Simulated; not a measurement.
# Kick test of a cell of CsBr

The cell was reached from a generator's guess, though it ends in a space group that the Crystallography Open Database lists for this formula.

Computed with DFT PBE, scalar-relativistic, plane waves, PAW. Plane waves to 420 eV, a k mesh through Γ of 6×6×6 on the computed 2-atom cell and Gaussian smearing (0.02 eV); no spin polarisation.

The cell below (2 atoms, space group Fm-3m (No. 225)) is relaxed within its symmetry.

```yaml
crystal:
  lattice:
    - [2.61231, 1.50822, 4.26865]
    - [-2.61231, 1.50822, 4.26865]
    - [0.00000, -3.01643, 4.26865]
  atoms:
    - { symbol: Cs, position: [0.50000, 0.50000, 0.50000] }
    - { symbol: Br, position: [0.00000, 0.00000, 0.00000] }
```

For the test a repeat of it with 8 atoms (edges 5.23, 9.05, 9.05 Å) was strained at random (σ = 1.5 % a component), the atoms were moved at random (σ = 0.15 Å), and all was relaxed again on a coarse 4×2×2 mesh (in the run’s order of axes) with 0.10 eV smearing, with no symmetry imposed.

**Question.** What happens?

**Answer.** It returns, within 1 meV/atom of the unmoved cell on that mesh and with the same symmetry when read at 0.1 Å (P-1 at 0.01 Å, so small strains and shifts remain). So it is stable against the distortions that fit this cell and that this random move excites. Modes that don't fit the cell aren't tested.

Wall times, where recorded: PBE single point (8 atoms), 14 s; PBE cell relaxation (2 runs, 2 to 8 atoms), 6.8 to 83 s each. They ran on one thread of Arm Neoverse V1. Launch command: `dft run input.yaml --threads 1 --pin off --max-ram 2048MiB --backend cpu --events-out ev --progress --plain --runs-dir out`. The times give a sense of scale, and aren't a controlled comparison. The hosts were shared with other jobs. The program was a development build.
